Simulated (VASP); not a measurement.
# MgO in VASP: relaxation of the atoms with PBE

Aim: the relaxation of the atoms of MgO with PBE.

All numbers are computed with VASP 6.6.1; they aren't measurements. Logs are shortened: lines on timing, memory, paths and dates and some standing lists are left out, and cuts for length are marked.

## 1. The structure

The cell holds a slab with vacuum, 10 atoms: a = 2.827 Å, b = 2.827 Å, c = 22.997 Å, α = 90.00°, β = 90.00°, γ = 90.00°.

The cell was built by a generator and needn't be a form met in nature.

## 2. Relaxation of the atoms, PBE

Contents of INCAR:

```
SYSTEM = MgO
ALGO = Normal ; EDIFF = 1E-6
EDIFFG = -0.02 ; ENCUT = 520
GGA = PE ; IBRION = 2
ISIF = 2 ; ISMEAR = 1
KPAR = 4 ; LASPH = .TRUE.
LCHARG = .FALSE. ; LREAL = .FALSE.
LWAVE = .FALSE. ; NELM = 100
NSW = 40 ; PREC = Accurate
SIGMA = 0.2
```

Contents of KPOINTS:

```
k-points
0
G
  14 14 1
  0 0 0
```

Contents of POSCAR:

```
MgO
1.0
    2.8273394687      0.0000000000      0.0000000000
    0.0000000000      2.8273394687      0.0000000000
    0.0000000000      0.0000000000     22.9970000000
Mg O
5 5
Direct
    0.0000000000      0.0000000000      0.3261294952
    0.5000000000      0.5000000000      0.4130639175
    0.0000000000      0.0000000000      0.4999983399
    0.5000000000      0.5000000000      0.5869327622
    0.0000000000      0.0000000000      0.6738671846
    0.5000000000      0.5000000000      0.3261294952
    1.0000000000      1.0000000000      0.4130639175
    0.5000000000      0.5000000000      0.4999983399
    1.0000000000      1.0000000000      0.5869327622
    0.5000000000      0.5000000000      0.6738671846
```

Potentials or basis: VASP PAW PBE potentials, release 64 (Mg, O).

On the command line:

```sh
$ cat potpaw_PBE.64/Mg/POTCAR potpaw_PBE.64/O/POTCAR > POTCAR
$ mpirun -np 4 vasp_std > vasp.out
```

OUTCAR:

```text
SYSTEM = MgO
   EDIFF = 1E-6
   EDIFFG = -0.02
   ENCUT = 520
   GGA = PE
   IBRION = 2
   ISIF = 2
   ISMEAR = 1
   LASPH = .TRUE.
   LREAL = .FALSE.
   NELM = 100
   NSW = 40
   PREC = Accurate

 ion  position               nearest neighbor table
   1  0.000  0.000  0.326-   7 2.00   6 2.00   6 2.00   6 2.00   6 2.00   2 2.83   2 2.83   2 2.83
                             2 2.83
   2  0.500  0.500  0.413-   6 2.00   7 2.00   7 2.00   7 2.00   7 2.00   8 2.00   1 2.83   1 2.83
                             1 2.83   1 2.83   3 2.83   3 2.83   3 2.83   3 2.83
   3  0.000  0.000  0.500-   9 2.00   8 2.00   8 2.00   8 2.00   8 2.00   7 2.00   4 2.83   4 2.83
                             4 2.83   4 2.83   2 2.83   2 2.83   2 2.83   2 2.83
   4  0.500  0.500  0.587-   8 2.00   9 2.00   9 2.00   9 2.00   9 2.00  10 2.00   3 2.83   3 2.83
                             3 2.83   3 2.83   5 2.83   5 2.83   5 2.83   5 2.83
   5  0.000  0.000  0.674-  10 2.00  10 2.00  10 2.00  10 2.00   9 2.00   4 2.83   4 2.83   4 2.83
                             4 2.83
   6  0.500  0.500  0.326-   2 2.00   1 2.00   1 2.00   1 2.00   1 2.00
   7  0.000  0.000  0.413-   1 2.00   2 2.00   2 2.00   2 2.00   2 2.00   3 2.00
   8  0.500  0.500  0.500-   4 2.00   3 2.00   3 2.00   3 2.00   3 2.00   2 2.00
   9  0.000  0.000  0.587-   3 2.00   4 2.00   4 2.00   4 2.00   4 2.00   5 2.00
  10  0.500  0.500  0.674-   5 2.00   5 2.00   5 2.00   5 2.00   4 2.00

  LATTYP: Found a simple tetragonal cell.
 ALAT       =     2.8273394687
 C/A-ratio  =     8.1337951295

  Lattice vectors:

 A1 = (   2.8273394687,   0.0000000000,   0.0000000000)
 A2 = (   0.0000000000,   2.8273394687,   0.0000000000)
 A3 = (   0.0000000000,   0.0000000000,  22.9970000000)

Analysis of symmetry for initial positions (statically):
=====================================================================
 Subroutine PRICEL returns:
 Original cell was already a primitive cell.

 Routine SETGRP: Setting up the symmetry group for a
 simple tetragonal supercell.

 Subroutine GETGRP returns: Found 16 space group operations
 (whereof 16 operations were pure point group operations)
 out of a pool of 16 trial point group operations.

The static configuration has the point symmetry D_4h.

Analysis of symmetry for dynamics (positions and initial velocities):
=====================================================================
 Subroutine PRICEL returns:
 Original cell was already a primitive cell.

 Routine SETGRP: Setting up the symmetry group for a
 simple tetragonal supercell.

 Subroutine GETGRP returns: Found 16 space group operations
 (whereof 16 operations were pure point group operations)
 out of a pool of 16 trial point group operations.

The dynamic configuration has the point symmetry D_4h.

 Subroutine INISYM returns: Found 16 space group operations
[... 143 lines left out ...]
   LRPA    =     F    only Hartree local field effects (RPA)
 conjugate gradient relaxation of ions
 non-spin polarized calculation
 Methfessel and Paxton  Order N= 1 SIGMA  =   0.20
  energy-cutoff  :      520.00
  volume of cell :      183.83
 maximum number of plane-waves:      5013
 NGX is ok and might be reduce to    24
   NGX = 11   NGY = 11   NGZ = 85

--------------------------------------- Ionic step        1  -------------------------------------------

 number of electron      40.0000022 magnetization

 Free energy of the ion-electron system (eV)
  ---------------------------------------------------
  ext. energy  EPLUGINS =         0.00000000
  ---------------------------------------------------
  free energy    TOTEN  =       -57.38645682 eV

  energy without entropy =      -57.39450493  energy(sigma->0) =      -57.38913952

------------------------ aborting loop because EDIFF is reached ----------------------------------------

  FORCE on cell =-STRESS in cart. coord.  units (eV):
  Direction    XX          YY          ZZ          XY          YZ          ZX
  --------------------------------------------------------------------------------------
  -------------------------------------------------------------------------------------
  Total       16.0037817     16.0037817     16.0432403      0.0000000     -0.0000000      0.0000000
  in kB      139.4781258    139.4781258    139.8220208      0.0000000     -0.0000000      0.0000000
  external PRESSURE =     139.5927575 kB  Pullay stress =       0.0000000 kB
[... 113 lines left out ...]
  FREE ENERGIE OF THE ION-ELECTRON SYSTEM (eV)
  ---------------------------------------------------
  free  energy   TOTEN  =       -57.6720435621 eV

  energy  without entropy=      -57.6834467128  energy(sigma->0) =      -57.67584461

[... ionic steps 4 to 16 ...]

--------------------------------------- Ionic step       17  -------------------------------------------

 number of electron      40.0000024 magnetization

------------------------ aborting loop because EDIFF is reached ----------------------------------------
[... 83 lines left out ...]
--------------------------------------- Ionic step       19  -------------------------------------------

 number of electron      40.0000024 magnetization

 Free energy of the ion-electron system (eV)
  ---------------------------------------------------
  ext. energy  EPLUGINS =         0.00000000
  ---------------------------------------------------
  free energy    TOTEN  =       -58.13368430 eV

  energy without entropy =      -58.14718964  energy(sigma->0) =      -58.13818608

 E-fermi :  -0.9325     XC(G=0):  -6.1219

 val. band max:       -0.9855546841   @ k =   0.0000   0.0000   0.0000
 cond. band min:       2.8604805236   @ k =   0.0000   0.0000   0.0000
 fundamental gap:      3.8460352077
 Fermi energy:        -0.9324651354

 k-point     1 :       0.0000    0.0000    0.0000
  band No.  band energies     occupation
      1     -18.3726      2.00000
      2     -18.0273      2.00000
      3     -17.5367      2.00000
      4     -17.1596      2.00000
      5     -17.0260      2.00000
      6      -5.1930      2.00000
[... 685 lines left out ...]
     25       8.4345      0.00000
     26       8.5466      0.00000

 [... further k-points ...]

------------------------ aborting loop because EDIFF is reached ----------------------------------------

  FORCE on cell =-STRESS in cart. coord.  units (eV):
  Direction    XX          YY          ZZ          XY          YZ          ZX
  --------------------------------------------------------------------------------------
  -------------------------------------------------------------------------------------
  Total       11.6532093     11.6532093      0.0026881      0.0000000      0.0000000      0.0000000
  in kB      101.5614826    101.5614826      0.0234274      0.0000000      0.0000000      0.0000000
  external PRESSURE =      67.7154642 kB  Pullay stress =       0.0000000 kB
[... 25 lines left out ...]
  FREE ENERGIE OF THE ION-ELECTRON SYSTEM (eV)
  ---------------------------------------------------
  free  energy   TOTEN  =       -58.1336843049 eV

  energy  without entropy=      -58.1471896401  energy(sigma->0) =      -58.13818608

 reached required accuracy - stopping structural energy minimisation
```

Wall time 8.9 min (4 MPI ranks of AMD EPYC 9R45 (Zen 5), shared host); peak memory 0.39 GiB.

Results:

```yaml
Free_energy: -58.1337 eV
Energy_gained_by_relaxing: 74.7 meV/atom
Ionic_steps: 19
Largest_force_after_relaxing: 0.018 eV/Å
Band_gap_on_the_k_mesh: 3.85 eV, direct
```

Forces in eV/Å, atoms in the order of the input:
```
Mg   0.000  0.000  0.005
Mg   0.000  0.000  0.005
Mg   0.000  0.000  0.000
Mg   0.000  0.000 -0.005
Mg   0.000  0.000 -0.005
O    0.000  0.000 -0.011
O    0.000  0.000 -0.018
O    0.000  0.000  0.000
O    0.000  0.000  0.018
O    0.000  0.000  0.011
```

Step by step:
| step | energy change (eV) | largest force (eV/Å) | pressure (GPa) |
| --- | --- | --- | --- |
| 1 | 0.0000 | 1.4329 | 13.96 |
| 2 | -0.1795 | 0.7195 | 12.95 |
| 3 | -0.2856 | 0.9969 | 11.40 |
| 4 | -0.4186 | 0.7211 | 10.56 |
| 5 | -0.6323 | 0.9315 | 8.45 |
| 6 | -0.6520 | 0.9966 | 7.81 |
| 7 | -0.7257 | 0.3484 | 7.28 |
| 8 | -0.7260 | 0.3815 | 7.25 |
| 9 | -0.7396 | 0.1975 | 7.15 |
| 10 | -0.7438 | 0.1324 | 7.07 |
| 11 | -0.7454 | 0.0422 | 7.02 |
| 12 | -0.7454 | 0.0408 | 7.02 |
| 13 | -0.7459 | 0.0492 | 6.98 |
| 14 | -0.7460 | 0.0552 | 6.95 |
| 15 | -0.7464 | 0.0366 | 6.91 |
| 16 | -0.7468 | 0.0408 | 6.82 |
| 17 | -0.7470 | 0.0271 | 6.80 |
| 18 | -0.7471 | 0.0381 | 6.79 |
| 19 | -0.7472 | 0.0179 | 6.77 |

Final structure:
```
Mg O
1.0
     2.82734    0.00000    0.00000
     0.00000    2.82734    0.00000
     0.00000    0.00000   22.99700
Mg O
5 5
Cartesian
  0.0000 0.0000 7.0761
  1.4137 1.4137 9.2736
  2.8273 0.0000 11.4985
  1.4137 1.4137 13.7233
  0.0000 0.0000 15.9208
  1.4137 1.4137 7.0345
  0.0000 0.0000 9.2817
  1.4137 1.4137 11.4985
  2.8273 0.0000 13.7152
  1.4137 1.4137 15.9624
```

Levels at points of the mesh, in eV from the valence-band top:
```
           k point  band 17  band 18  band 19  band 20  band 21  band 22  band 23  band 24
(0.00, 0.00, 0.00)    -0.09    -0.09     0.00     0.00     3.85     3.99     5.26     6.19
(0.50, 0.00, 0.00)    -0.59    -0.54    -0.21    -0.20     7.26     7.30     8.21     8.45
(0.50, 0.50, 0.00)    -1.32    -1.30    -0.50    -0.48     9.34     9.34     9.58     9.64
```
